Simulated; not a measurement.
Input, command and steps of a relaxation.

```yaml
crystal:
  lattice:
    - [0.0, 3.8340633086, 3.8340633086]
    - [3.8340633086, 0.0, 3.8340633086]
    - [3.8340633086, 3.8340633086, 0.0]
  atoms:
    - { symbol: Hf, position: [0.75, 0.75, 0.75] }
    - { symbol: Hf, position: [0.5, 0.5, 0.5] }
    - { symbol: Si, position: [0.625, 0.625, 0.625] }
    - { symbol: Si, position: [0.125, 0.625, 0.625] }
    - { symbol: Si, position: [0.625, 0.625, 0.125] }
    - { symbol: Si, position: [0.625, 0.125, 0.625] }
    - { symbol: Cu, position: [0.0, 0.0, 0.0] }
    - { symbol: Cu, position: [0.25, 0.25, 0.25] }
basis:
  ecutwfc: 420
kpoints:
  mp_grid: { grid: [4, 4, 4] }
hamiltonian:
  xc: pbe
scf:
  occupations: { method: gaussian, width: 0.1 }
  lower_state_search: "off"
output:
  forces: true
  stress: true
  eigenvalues: true
relax:
  adjacent_minimum: "off"
  f_tol: 0.04
  max_steps: 70
  cell: { stress_tol: 0.4 }
```

```bash
dft run input.yaml --threads 1 --pin off --max-ram 2560MiB --backend cpu --events-out ev --progress --plain --runs-dir out
```

Level of theory: DFT PBE, scalar-relativistic, plane waves, PAW.

Of 18 frames 10 are shown, positions in Å and forces in eV/Å; the SCF threshold varies from step to step. Steps run on the plane waves of an earlier cell, with a Pulay correction in the pressure. The basis is chosen afresh for the last frame, the zero of the energies, and at times for earlier ones too; energy and pressure step there, also at an unchanged geometry. Here that happened at steps 9 (-645 meV/atom, 23.4 GPa), 15 (-57 meV/atom, 2.0 GPa); the frames before carry an error of that size.

```xyz
8
Lattice="0.0000 3.8341 3.8341 3.8341 0.0000 3.8341 3.8341 3.8341 0.0000" Properties=species:S:1:pos:R:3:forces:R:3 pbc="T T T" step=1 free_energy_over_end_meV_per_atom=7772.57 pressure_GPa=180.98
Hf    5.7511    5.7511    5.7511    0.0000    0.0000    0.0000
Hf    3.8341    3.8341    3.8341    0.0000    0.0000    0.0000
Si    4.7926    4.7926    4.7926    0.0000    0.0000    0.0000
Si    4.7926    2.8755    2.8755    0.0000    0.0000    0.0000
Si    2.8755    2.8755    4.7926    0.0000    0.0000    0.0000
Si    2.8755    4.7926    2.8755    0.0000    0.0000    0.0000
Cu    0.0000    0.0000    0.0000    0.0000    0.0000    0.0000
Cu    1.9170    1.9170    1.9170    0.0000    0.0000    0.0000
8
Lattice="0.0000 4.2079 4.2079 4.2079 0.0000 4.2079 4.2079 4.2079 0.0000" Properties=species:S:1:pos:R:3:forces:R:3 pbc="T T T" step=3 free_energy_over_end_meV_per_atom=4319.82 pressure_GPa=81.46
Hf    6.3118    6.3118    6.3118    0.0000    0.0000    0.0000
Hf    4.2079    4.2079    4.2079    0.0000    0.0000    0.0000
Si    5.2599    5.2599    5.2599    0.0000    0.0000    0.0000
Si    5.2599    3.1559    3.1559    0.0000    0.0000    0.0000
Si    3.1559    3.1559    5.2599    0.0000    0.0000    0.0000
Si    3.1559    5.2599    3.1559    0.0000    0.0000    0.0000
Cu    0.0000    0.0000    0.0000    0.0000    0.0000    0.0000
Cu    2.1039    2.1039    2.1039    0.0000    0.0000    0.0000
8
Lattice="0.0000 4.5817 4.5817 4.5817 0.0000 4.5817 4.5817 4.5817 0.0000" Properties=species:S:1:pos:R:3:forces:R:3 pbc="T T T" step=5 free_energy_over_end_meV_per_atom=2418.36 pressure_GPa=35.47
Hf    6.8726    6.8726    6.8726    0.0000    0.0000    0.0000
Hf    4.5817    4.5817    4.5817    0.0000    0.0000    0.0000
Si    5.7271    5.7271    5.7271    0.0000    0.0000    0.0000
Si    5.7271    3.4363    3.4363    0.0000    0.0000    0.0000
Si    3.4363    3.4363    5.7271    0.0000    0.0000    0.0000
Si    3.4363    5.7271    3.4363    0.0000    0.0000    0.0000
Cu    0.0000    0.0000    0.0000    0.0000    0.0000    0.0000
Cu    2.2909    2.2909    2.2909    0.0000    0.0000    0.0000
8
Lattice="0.0000 4.9409 4.9409 4.9409 0.0000 4.9409 4.9409 4.9409 0.0000" Properties=species:S:1:pos:R:3:forces:R:3 pbc="T T T" step=7 free_energy_over_end_meV_per_atom=1810.47 pressure_GPa=-2.56
Hf    7.4113    7.4113    7.4113    0.0000    0.0000    0.0000
Hf    4.9409    4.9409    4.9409    0.0000    0.0000    0.0000
Si    6.1761    6.1761    6.1761    0.0000    0.0000    0.0000
Si    6.1761    3.7057    3.7057    0.0000    0.0000    0.0000
Si    3.7057    3.7057    6.1761    0.0000    0.0000    0.0000
Si    3.7057    6.1761    3.7057    0.0000    0.0000    0.0000
Cu    0.0000    0.0000    0.0000    0.0000    0.0000    0.0000
Cu    2.4704    2.4704    2.4704    0.0000    0.0000    0.0000
8
Lattice="0.0000 4.9152 4.9152 4.9152 0.0000 4.9152 4.9152 4.9152 0.0000" Properties=species:S:1:pos:R:3:forces:R:3 pbc="T T T" step=9 free_energy_over_end_meV_per_atom=1161.44 pressure_GPa=23.58
Hf    7.3728    7.3728    7.3728    0.0000    0.0000    0.0000
Hf    4.9152    4.9152    4.9152    0.0000    0.0000    0.0000
Si    6.1440    6.1440    6.1440    0.0000    0.0000    0.0000
Si    6.1440    3.6864    3.6864    0.0000    0.0000    0.0000
Si    3.6864    3.6864    6.1440    0.0000    0.0000    0.0000
Si    3.6864    6.1440    3.6864    0.0000    0.0000    0.0000
Cu    0.0000    0.0000    0.0000    0.0000    0.0000    0.0000
Cu    2.4576    2.4576    2.4576    0.0000    0.0000    0.0000
8
Lattice="0.0000 5.1069 5.1069 5.1069 0.0000 5.1069 5.1069 5.1069 0.0000" Properties=species:S:1:pos:R:3:forces:R:3 pbc="T T T" step=10 free_energy_over_end_meV_per_atom=718.93 pressure_GPa=16.21
Hf    7.6604    7.6604    7.6604    0.0000    0.0000    0.0000
Hf    5.1069    5.1069    5.1069    0.0000    0.0000    0.0000
Si    6.3836    6.3836    6.3836    0.0000    0.0000    0.0000
Si    6.3836    3.8302    3.8302    0.0000    0.0000    0.0000
Si    3.8302    3.8302    6.3836    0.0000    0.0000    0.0000
Si    3.8302    6.3836    3.8302    0.0000    0.0000    0.0000
Cu    0.0000    0.0000    0.0000    0.0000    0.0000    0.0000
Cu    2.5535    2.5535    2.5535    0.0000    0.0000    0.0000
8
Lattice="0.0000 5.4807 5.4807 5.4807 0.0000 5.4807 5.4807 5.4807 0.0000" Properties=species:S:1:pos:R:3:forces:R:3 pbc="T T T" step=12 free_energy_over_end_meV_per_atom=195.98 pressure_GPa=6.15
Hf    8.2211    8.2211    8.2211    0.0000    0.0000    0.0000
Hf    5.4807    5.4807    5.4807    0.0000    0.0000    0.0000
Si    6.8509    6.8509    6.8509    0.0000    0.0000    0.0000
Si    6.8509    4.1106    4.1106    0.0000    0.0000    0.0000
Si    4.1106    4.1106    6.8509    0.0000    0.0000    0.0000
Si    4.1106    6.8509    4.1106    0.0000    0.0000    0.0000
Cu    0.0000    0.0000    0.0000    0.0000    0.0000    0.0000
Cu    2.7404    2.7404    2.7404    0.0000    0.0000    0.0000
8
Lattice="0.0000 5.7584 5.7584 5.7584 0.0000 5.7584 5.7584 5.7584 0.0000" Properties=species:S:1:pos:R:3:forces:R:3 pbc="T T T" step=14 free_energy_over_end_meV_per_atom=78.65 pressure_GPa=-0.17
Hf    8.6376    8.6376    8.6376    0.0000    0.0000    0.0000
Hf    5.7584    5.7584    5.7584    0.0000    0.0000    0.0000
Si    7.1980    7.1980    7.1980    0.0000    0.0000    0.0000
Si    7.1980    4.3188    4.3188    0.0000    0.0000    0.0000
Si    4.3188    4.3188    7.1980    0.0000    0.0000    0.0000
Si    4.3188    7.1980    4.3188    0.0000    0.0000    0.0000
Cu    0.0000    0.0000    0.0000    0.0000    0.0000    0.0000
Cu    2.8792    2.8792    2.8792    0.0000    0.0000    0.0000
8
Lattice="0.0000 5.8436 5.8436 5.8436 0.0000 5.8436 5.8436 5.8436 0.0000" Properties=species:S:1:pos:R:3:forces:R:3 pbc="T T T" step=16 free_energy_over_end_meV_per_atom=4.21 pressure_GPa=0.77
Hf    8.7654    8.7654    8.7654    0.0000    0.0000    0.0000
Hf    5.8436    5.8436    5.8436    0.0000    0.0000    0.0000
Si    7.3045    7.3045    7.3045    0.0000    0.0000    0.0000
Si    7.3045    4.3827    4.3827    0.0000    0.0000    0.0000
Si    4.3827    4.3827    7.3045    0.0000    0.0000    0.0000
Si    4.3827    7.3045    4.3827    0.0000    0.0000    0.0000
Cu    0.0000    0.0000    0.0000    0.0000    0.0000    0.0000
Cu    2.9218    2.9218    2.9218    0.0000    0.0000    0.0000
8
Lattice="0.0000 5.9058 5.9058 5.9058 0.0000 5.9058 5.9058 5.9058 0.0000" Properties=species:S:1:pos:R:3:forces:R:3 pbc="T T T" step=18 free_energy_over_end_meV_per_atom=0.00 pressure_GPa=0.04
Hf    8.8587    8.8587    8.8587    0.0000    0.0000    0.0000
Hf    5.9058    5.9058    5.9058    0.0000    0.0000    0.0000
Si    7.3822    7.3822    7.3822    0.0000    0.0000    0.0000
Si    7.3822    4.4293    4.4293    0.0000    0.0000    0.0000
Si    4.4293    4.4293    7.3822    0.0000    0.0000    0.0000
Si    4.4293    7.3822    4.4293    0.0000    0.0000    0.0000
Cu    0.0000    0.0000    0.0000    0.0000    0.0000    0.0000
Cu    2.9529    2.9529    2.9529    0.0000    0.0000    0.0000
```

The start puts this composition into another compound's structure type, which needn't suit it. The cell swells from 14.1 to 51.5 Å³ an atom, so the end can be far from any stable crystal. At the end the space group is Fd-3m (tolerance 0.05 Å).

It took 96 s on 1 thread of Intel(R) Xeon(R) 6975P-C (Granite Rapids) (shared host), peak memory 0.76 GiB.

The k mesh is coarse. Spin–orbit coupling is left out, which can shift energies with elements as heavy as these.